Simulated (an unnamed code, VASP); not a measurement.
## MgO2: VASP beside the unnamed code

```xyz
6
Lattice="-2.2153 2.2153 2.7320 2.2153 -2.2153 2.7320 2.2153 2.2153 -2.7320" Properties=species:S:1:pos:R:3 pbc="T T T"
Mg    0.0000    0.0000    1.3660
Mg    0.0000    0.0000    4.0980
O     2.7455    0.5302    0.0000
O     1.6850    0.5302    2.7320
O    -0.5302    1.6850    2.7320
O     0.5302    1.6850    0.0000
```

Alike in both runs: functional PBE; k mesh 8 × 8 × 8; occupations gaussian, width 0.02 eV; no spin polarisation.

The unnamed code relaxed the structure, and its values are those at the end. VASP's run is a single point on that final structure, the one shown.

|  | VASP | unnamed code |
| --- | --- | --- |
| version | VASP 6.6.1 | unnamed code |
| potentials or method | VASP PAW PBE potentials, release 64 (Mg, O) | scalar-relativistic, plane waves, PAW |
| plane-wave cutoff (eV) | 520 | 420 |
| valence electrons in the cell | 28 | 44 |

```csv
,VASP,unnamed code,unnamed code less VASP
gap on the k mesh at the Fermi level (eV),2.69,2.72,+0.031
least direct gap on the mesh (eV),3.57,3.60,+0.031
pressure (GPa),-0.4,0.0,+0.38
rms of the force components (eV/Å),0.080,0.000,-0.0801
```

With one functional, cell and mesh, what is left measures potentials, basis and numerics. The two sets of potentials don't hold the same shells in valence.

A k mesh can miss the band edges. A hybrid or GW would open this gap; PBE tends to underestimate it.

How long it took:

- unnamed code: 37 s of wall time on 1 thread of an AMD EPYC 7R43 (Zen 3), started by `dft run input.yaml --threads 1 --pin off --max-ram 2560MiB --backend cpu --events-out ev --progress --plain --runs-dir out`.

Each time is that of a single run on a shared host, so it is rough. The unnamed code's time covers its whole relaxation, of 6 steps. The unnamed code was a development build. These times show the scale of the cost.
